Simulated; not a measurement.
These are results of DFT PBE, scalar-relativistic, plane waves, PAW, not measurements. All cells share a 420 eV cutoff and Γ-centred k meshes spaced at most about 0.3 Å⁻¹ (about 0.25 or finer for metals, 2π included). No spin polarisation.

Temperature and zero-point effects are left out.

Two relaxed structures of SnC2:

1.

```xyz
6
Lattice="-1.3660 1.3660 10.9135 1.3660 -1.3660 10.9135 1.3660 1.3660 -10.9135" Properties=species:S:1:pos:R:3 pbc="T T T"
Sn    0.0000    0.0000    0.0000
Sn    0.0000    1.3660    5.4568
C     0.0000    0.0000   19.3002
C     0.0000    1.3660    2.9300
C     0.0000    1.3660    7.9835
C     0.0000    0.0000    2.5268
```

2.

```xyz
3
Lattice="3.3662 0.0000 0.0000 -1.6831 2.9152 0.0000 0.0000 0.0000 4.1721" Properties=species:S:1:pos:R:3 pbc="T T T"
Sn    0.0000    0.0000    0.0000
C     1.6831    0.9717    2.7423
C     1.6831    0.9717    1.4299
```

Task: Which is lower in energy, and by how much?

Result: Cell 1 is lower, by 6 meV/atom. Cell 1 has space group I4_1/amd (No. 141), 13.6 Å³/atom and no gap on its mesh; cell 2 has space group P-6m2 (No. 187), 13.6 Å³/atom and no gap. Counting C atoms around Sn (those within 1.25 times the shortest such distance or 1.15 times the sum of covalent radii), cell 1 has Sn 2 and cell 2 has Sn 6. Cell 1 holds C–C chains (shortest 1.42 Å); cell 2 holds C–C pairs (shortest 1.31 Å). Even the lower one lies +1.13 eV/atom against the reference forms of the elements (uncorrected), so neither is stable at this level. In cell 1, Sn has 2 C at 2.53 Å and 4 Sn at 2.73 Å; C has 2 C at 1.42 Å and 1 Sn at 2.53 Å. In cell 2, Sn is surrounded by 6 C at 2.41 Å; around C lie 1 C at 1.31 Å and 3 Sn at 2.41 Å. Both come from invented guesses. Shaken at random and relaxed again, cell 2 came back.

For metals, differences of a few meV/atom aren't resolved. Cells without such a test can be saddle points.
